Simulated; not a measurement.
Theory: DFT PBE, scalar-relativistic, plane waves, PAW, and for the lanthanide a 4f-in-core norm-conserving potential. Settings: cutoff 630 eV, Γ-centred meshes spaced at most about 0.3 Å⁻¹, and about 0.25 Å⁻¹ or finer for metals (2π included), Gaussian smearing. No spin polarisation.

These are static total energies at zero pressure.

Two relaxed structures of DySb₂S₃:

A.

```
Dy Sb S
1.0
     1.80057   -9.16096    0.00000
     1.80057    9.16096    0.00000
     0.00000    0.00000    4.15832
Dy Sb S
1 2 3
Direct
  0.00000 0.00000 0.00000
  0.17509 0.82491 0.50000
  0.82491 0.17509 0.50000
  0.50000 0.50000 0.50000
  0.35929 0.64071 0.00000
  0.64071 0.35929 0.00000
```

B.

```
Dy Sb S
1.0
     3.75046    0.00000    0.00000
    -1.87523    3.24800    0.00000
     0.00000    0.00000   11.92608
Dy Sb S
1 2 3
Direct
  0.00000 0.00000 0.50000
  0.33333 0.66667 0.84030
  0.66667 0.33333 0.15970
  0.33333 0.66667 0.36483
  0.66667 0.33333 0.63517
  0.00000 0.00000 0.00000
```

Question: Which is lower in energy, and by how much?

Answer: A is lower, by 29 meV/atom. A has space group Cmmm (No. 65), 22.9 Å³/atom and no gap on its mesh; B has space group P-3m1 (No. 164), 24.2 Å³/atom and no gap. Counting S or Sb atoms around Dy (for each partner element, those within 1.25 times its shortest distance or 1.15 times the sum of covalent radii, where it is the nearest in units of that sum or under 1.3; a plus sign parts groups by distance over the sum of covalent radii), A has Dy 4+8 and B has Dy 6. In A, Dy has 4 S at 2.75 Å, 4 S at 3.14 Å, 2 Dy at 3.60 Å and 4 Sb at 3.82 Å; Sb has 4 S at 2.82 Å; S on a site of symmetry mmm is surrounded by 4 Dy at 2.75 Å; 1 more site not described. In B, Dy has 6 S at 2.70 Å; around Sb lie 3 S at 2.88 Å, 3 S at 3.27 Å and 6 Sb at 3.75 Å; around S on a site of symmetry 3m lie 3 Dy at 2.70 Å and 3 Sb at 3.27 Å; 1 more site not described. Both come from invented guesses.

For metals, differences of a few meV/atom aren't resolved. Weakly bound directions are ill-defined at this level, which has no dispersion term (P-3m1), and this can change margins and order among such cells. Spin–orbit coupling, which can matter for Sb, is left out. In Cmmm, P-3m1 an odd number of valence electrons (the lanthanide is held trivalent, its 4f shell in the core) allows no gap without spin; another valence of the lanthanide, a larger cell or a magnetic state could open one. Cells relaxed within their symmetry can be saddle points.

The lanthanide is trivalent by construction, without f bands, f moments or other valences.
